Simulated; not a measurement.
How an unstable B structure lowers its energy

Theory: DFT PBE, scalar-relativistic, plane waves, PAW. All cells share a 420 eV cutoff and Γ-centred k meshes spaced at most 0.3 Å⁻¹ (0.19 for metals, 2π included).

The start was the Hg type (P6/mmm, No. 191), relaxed within its symmetry. A cell of 6 atoms (2 times the primitive one) was then disturbed at random, relaxed without symmetry and relaxed once more on a fine mesh. The k mesh leaves about 4 meV/atom of noise in metals.

Before:

```cif
data_structure
_symmetry_space_group_name_H-M 'P6/mmm'
_symmetry_Int_Tables_number 191
_cell_length_a 2.8628
_cell_length_b 2.8628
_cell_length_c 2.8257
_cell_angle_alpha 90.000
_cell_angle_beta 90.000
_cell_angle_gamma 120.000
_cell_volume 20.06
loop_
_atom_site_label
_atom_site_type_symbol
_atom_site_symmetry_multiplicity
_atom_site_Wyckoff_symbol
_atom_site_fract_x
_atom_site_fract_y
_atom_site_fract_z
_atom_site_occupancy
B1 B 2 d 0.33333 0.66667 0.50000 1
B2 B 1 a 0.00000 0.00000 0.00000 1
```

After:

```
B
1.0
     2.88507    0.00000    0.00000
     0.00000    5.17118    0.00000
    -0.92744    0.00000    2.76316
B
6
Cartesian
  0.1856 3.9752 0.8501
  1.2444 1.4066 0.2745
  0.4134 2.3749 1.6274
  1.5443 4.9605 1.1358
  0.7133 3.9922 2.4887
  1.7720 1.3896 1.9131
```

**Question.** Is this a distortion of the same structure or a reconstruction, and what lowers the energy?

**Answer.** A reconstruction, from P6/mmm (No. 191) to P2_1 (No. 4). Each B has on average 6 B contacts in place of 2, longer on average (1.65 → 1.79 Å).

**Question.** What does it gain?

**Answer.** 716 meV/atom, with the volume going from 6.69 to 6.87 Å³/atom.

This form isn't the element's structure at ambient conditions.

Wall-clock times, where recorded: PBE single point (6 atoms), 0.76 s; PBE cell relaxation (3 runs, 3 to 6 atoms), 14 s to 2 min each. They ran on one thread (processor not recorded). The times give a sense of scale, and aren't a controlled comparison. The program was a development build.
